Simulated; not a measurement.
All numbers below come from DFT PBE, scalar-relativistic, plane waves, PAW. All cells share a 420 eV cutoff and Γ-centred k meshes spaced at most about 0.3 Å⁻¹ (about 0.25 or finer for metals, 2π included). No spin polarisation in the final relaxations.

Each of these unrelaxed guesses is relaxed in cell and atoms within its symmetry. A guess keeps its type if space group and coordination stay and the shape of the cell changes little (axis ratios within about 15 %, angles within 6°); the volume may change.

1. HfGa2As2

```cif
data_structure
_symmetry_space_group_name_H-M 'P-6m2'
_symmetry_Int_Tables_number 187
_cell_length_a 4.3046
_cell_length_b 4.3046
_cell_length_c 8.0598
_cell_angle_alpha 90.000
_cell_angle_beta 90.000
_cell_angle_gamma 120.000
_cell_volume 129.34
loop_
_atom_site_label
_atom_site_type_symbol
_atom_site_symmetry_multiplicity
_atom_site_Wyckoff_symbol
_atom_site_fract_x
_atom_site_fract_y
_atom_site_fract_z
_atom_site_occupancy
Hf1 Hf 1 e 0.66667 0.33333 0.00000 1
Ga1 Ga 1 f 0.66667 0.33333 0.50000 1
Ga2 Ga 1 a 0.00000 0.00000 0.00000 1
As1 As 2 h 0.33333 0.66667 0.71230 1
```

2. Zn3Cd2S5

```cif
data_structure
_symmetry_space_group_name_H-M 'I-4m2'
_symmetry_Int_Tables_number 119
_cell_length_a 3.9018
_cell_length_b 3.9018
_cell_length_c 27.5899
_cell_angle_alpha 90.000
_cell_angle_beta 90.000
_cell_angle_gamma 90.000
_cell_volume 420.03
loop_
_atom_site_label
_atom_site_type_symbol
_atom_site_symmetry_multiplicity
_atom_site_Wyckoff_symbol
_atom_site_fract_x
_atom_site_fract_y
_atom_site_fract_z
_atom_site_occupancy
Zn1 Zn 4 e 0.50000 0.50000 0.40000 1
Zn2 Zn 2 b 0.50000 0.50000 0.00000 1
Cd1 Cd 4 e 0.50000 0.50000 0.20000 1
S1 S 4 f 0.00000 0.50000 0.05000 1
S2 S 4 f 0.50000 0.00000 0.15000 1
S3 S 2 c 0.00000 0.50000 0.25000 1
```

3. Zn2S

```cif
data_structure
_symmetry_space_group_name_H-M 'Fd-3m:1'
_symmetry_Int_Tables_number 227
_cell_length_a 7.3032
_cell_length_b 7.3032
_cell_length_c 7.3032
_cell_angle_alpha 90.000
_cell_angle_beta 90.000
_cell_angle_gamma 90.000
_cell_volume 389.53
loop_
_atom_site_label
_atom_site_type_symbol
_atom_site_symmetry_multiplicity
_atom_site_Wyckoff_symbol
_atom_site_fract_x
_atom_site_fract_y
_atom_site_fract_z
_atom_site_occupancy
Zn1 Zn 16 c 0.12500 0.12500 0.12500 1
S1 S 8 b 0.00000 0.00000 0.50000 1
```

4. RbAl2W3

```cif
data_structure
_symmetry_space_group_name_H-M 'Cmmm'
_symmetry_Int_Tables_number 65
_cell_length_a 4.5205
_cell_length_b 13.1712
_cell_length_c 4.0320
_cell_angle_alpha 90.000
_cell_angle_beta 90.000
_cell_angle_gamma 90.000
_cell_volume 240.07
loop_
_atom_site_label
_atom_site_type_symbol
_atom_site_symmetry_multiplicity
_atom_site_Wyckoff_symbol
_atom_site_fract_x
_atom_site_fract_y
_atom_site_fract_z
_atom_site_occupancy
Rb1 Rb 2 d 0.00000 0.00000 0.50000 1
Al1 Al 4 i 0.00000 0.33478 0.00000 1
W1 W 4 i 0.50000 0.32974 0.00000 1
W2 W 2 b 0.50000 0.00000 0.00000 1
```

5. KHf3O2

```cif
data_structure
_symmetry_space_group_name_H-M 'R-3m:H'
_symmetry_Int_Tables_number 166
_cell_length_a 4.0759
_cell_length_b 4.0759
_cell_length_c 22.7807
_cell_angle_alpha 90.000
_cell_angle_beta 90.000
_cell_angle_gamma 120.000
_cell_volume 327.75
loop_
_atom_site_label
_atom_site_type_symbol
_atom_site_symmetry_multiplicity
_atom_site_Wyckoff_symbol
_atom_site_fract_x
_atom_site_fract_y
_atom_site_fract_z
_atom_site_occupancy
K1 K 3 b 0.66667 0.33333 0.83333 1
Hf1 Hf 3 a 0.00000 0.00000 0.00000 1
Hf2 Hf 6 c 0.66667 0.33333 0.69980 1
O1 O 6 c 0.00000 0.00000 0.74597 1
```

Problem. Which keep their type?

Solution. Guesses 2 and 3 keep their type. Symmetry leaves only the cell edge free in guess 3, so these can't change.

| guess | kept | start group | end group | V start (Å³/atom) | V end | b/a and c/a, end over start | nearest neighbours start | nearest neighbours end |
| --- | --- | --- | --- | --- | --- | --- | --- | --- |
| 1 | no | P-6m2 | P-6m2 | 25.9 | 21.6 | 1.00, 0.63 | As 10, Ga 3/6, Hf 3 | As 11, Ga 8/9, Hf 11 |
| 2 | yes | I-4m2 | I-4m2 | 21.0 | 22.4 | 1.00, 1.02 | Cd 4, S 4, Zn 4 | Cd 4, S 4, Zn 4 |
| 3 | yes | Fd-3m | Fd-3m | 16.2 | 16.5 | 1.00, 1.00 | S 16, Zn 6 | S 16, Zn 6 |
| 4 | no | Cmmm | Cmmm | 20.0 | 37.0 | 1.01, 1.80 | Al 4, Rb 8, W 2/3 | Al 6, Rb 8, W 6 |
| 5 | no | R-3m | R-3m | 18.2 | 28.0 | 1.00, 0.84 | Hf 6/10, K 8, O 4 | Hf 1/6, K 6, O 1 |

Neighbours count within 15 % of an atom's shortest distance; end groups are read at 0.02 Å (0.05 Å in metals).

These runs have no spin–orbit coupling, which can matter for Hf and W. In KHf3O2 R-3m an odd number of electrons in the primitive cell allows no gap without spin; a larger cell or a magnetic state could open one. A magnetic state wasn't ruled out in cells without spin, among them KHf3O2 R-3m. Cells relaxed within their symmetry can be saddle points.

In counts of neighbours, a slash parts the counts of unlike sites.

Timing: 5 of the runs behind this (PBE cell relaxation; inputs of 5 to 10 atoms) needed 13 s to 10 min of wall time each (median 1.9 min), on 1 to 4 threads of various AMD EPYC and Intel Xeon processors. Launch command of the longest: `dft run input.yaml --threads 1 --pin off --max-ram 2560MiB --backend cpu --events-out ev --progress --plain --runs-dir out`. The hosts were shared, so the times are rough. The program was a development build.
